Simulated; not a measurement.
Kick test of a cell of MgF2

It was reached by relaxing an invented guess, and it needn't be the stable form of this composition.

These are results of DFT PBE, scalar-relativistic, plane waves, PAW, not measurements. Plane waves to 420 eV, a k mesh through Γ of 12×12×12 on the computed 3-atom cell and Gaussian smearing (0.02 eV); no spin polarisation.

The cell below (3 atoms, space group R-3m (No. 166)) is relaxed within its symmetry.

```cif
data_structure
_symmetry_space_group_name_H-M 'P 1'
_symmetry_Int_Tables_number 1
_cell_length_a 5.0791
_cell_length_b 5.0791
_cell_length_c 5.0791
_cell_angle_alpha 35.757
_cell_angle_beta 35.757
_cell_angle_gamma 35.757
_cell_volume 40.00
loop_
_atom_site_label
_atom_site_type_symbol
_atom_site_fract_x
_atom_site_fract_y
_atom_site_fract_z
_atom_site_occupancy
Mg1 Mg 0.00000 0.00000 0.00000 1
F1 F 0.73248 0.73248 0.73248 1
F2 F 0.26752 0.26752 0.26752 1
```

For the test a repeat of it with 6 atoms (edges 3.12, 5.08, 5.40 Å) was strained at random (σ = 1.5 % a component), the atoms were moved at random (σ = 0.05 Å), and all was relaxed again on a coarse 4×4×4 mesh (in the run’s order of axes) with 0.10 eV smearing, with no symmetry imposed.

No dispersion correction is applied, so the spacing and binding between layers, chains or molecules are poorly described.

Task: What happens?

Result: It returns, within 1 meV/atom of the unmoved cell on that mesh and with the same symmetry when read at 0.1 Å (C2/m at 0.01 Å, so small strains and shifts remain). So it is stable against the distortions that fit this cell and that this random move excites. Modes that don't fit the cell aren't tested.

Wall times, where recorded: PBE single point (6 atoms), 5.3 s; PBE cell relaxation (2 runs, 3 to 6 atoms), 74 s to 3.5 min each. They ran on one thread of Intel Xeon at 2.5 GHz (Skylake/Cascade Lake). Launch command: `dft run input.yaml --threads 1 --pin off --max-ram 2560MiB --backend cpu --events-out ev --progress --plain --runs-dir out`. Each time covers all that its run computed. The hosts were shared with other jobs. The program was a development build.
